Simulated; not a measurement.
## Ga2SbAs: clamped-ion elastic tensor

The calculation used DFT PBEsol, scalar-relativistic, plane waves, PAW. Settings: 420 eV plane-wave cutoff, Γ-centred 12×12×6 mesh, Fermi-Dirac smearing of 0.15 eV. No spin polarisation.

The cell, relaxed at this level:
```xyz
4
Lattice="4.1512 0.0000 0.0000 -2.0756 3.5950 0.0000 0.0000 0.0000 6.8546" Properties=species:S:1:pos:R:3 pbc="T T T"
Ga    0.0000    0.0000    3.3299
Ga    2.0756    1.1983    0.1105
Sb    0.0000    0.0000    5.9833
As    2.0756    1.1983    2.5704
```

The cell was built by swapping an element in a database structure (itself possibly hypothetical) and relaxing; it need not be the stable form of this composition. In a metal, frequencies and elastic constants depend on the k mesh and the smearing, soft modes and shear constants most. Spin–orbit coupling is left out, which matters for heavy elements. A semilocal functional can close a gap that the real compound has.

(1) Give the clamped-ion elastic constants (GPa, Voigt order xx yy zz yz xz xy, on the axes of the cell above).

(2) And the moduli of a polycrystal (Hill averages)?

## Answers

(1)
C11 = 130.5, C12 = 28.2, C13 = 14.3, C14 = 6.1, C22 = 130.5, C23 = 14.3, C24 = -6.1, C33 = 151.1, C44 = 36.6, C55 = 36.6, C56 = 6.1, C66 = 51.1 GPa; the others vanish.

(2) B = 58 GPa, G = 47 GPa, E = 111 GPa, ν = 0.18.

Cost: 1 run of about 6.6 core-minutes, on Oxide Virtual Turin-like Processor (Zen 5) (shared hosts).